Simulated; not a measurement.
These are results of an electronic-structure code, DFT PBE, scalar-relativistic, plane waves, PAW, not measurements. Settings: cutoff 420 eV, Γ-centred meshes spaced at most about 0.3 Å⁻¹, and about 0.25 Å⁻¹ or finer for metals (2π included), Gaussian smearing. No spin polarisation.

These are static total energies at zero pressure.

Question: Order these relaxed structures of Mg2Ge3N by energy, lowest first, with the energy over the lowest of them.
A.

```xyz
6
Lattice="2.8719 1.6581 3.6066 -2.8719 1.6581 3.6066 0.0000 -3.3162 3.6066" Properties=species:S:1:pos:R:3 pbc="T T T"
Mg    0.0000    0.0000    6.7888
Mg    0.0000    0.0000    4.0311
Ge   -1.4360    0.8291    1.8033
Ge    1.4360    0.8291    1.8033
Ge    0.0000   -1.6581    1.8033
N     0.0000    0.0000    0.0000
```

B.

```xyz
6
Lattice="4.7788 0.0000 0.0000 -2.3894 4.1385 0.0000 0.0000 0.0000 5.4058" Properties=species:S:1:pos:R:3 pbc="T T T"
Mg    0.0000    2.7590    0.0000
Mg    2.3894    1.3795    0.0000
Ge    0.0000    2.7590    2.7029
Ge    2.3894    1.3795    2.7029
Ge    0.0000    0.0000    0.0000
N     0.0000    0.0000    2.7029
```

Answer: A (0 meV/atom), B (321 meV/atom). Forms: A R-3m; B P6/mmm. Counting Ge or N atoms around Mg (for each partner element, those within 1.25 times its shortest distance or 1.15 times the sum of covalent radii, where it is the nearest in units of that sum or under 1.3; a plus sign parts groups by distance over the sum of covalent radii): A has Mg 3+6; B has Mg 5. Both come from invented guesses. The lowest form computed isn't among them: it has space group P-3m1 (No. 164), 17.1 Å³/atom and lies 168 meV/atom below the best shown. Even the lowest of the cells shown lies +0.43 eV/atom against the elements.

Cells relaxed within their symmetry can be saddle points. Some structure types and database cells were kept out of the candidates from the start, so a known form may be missing.
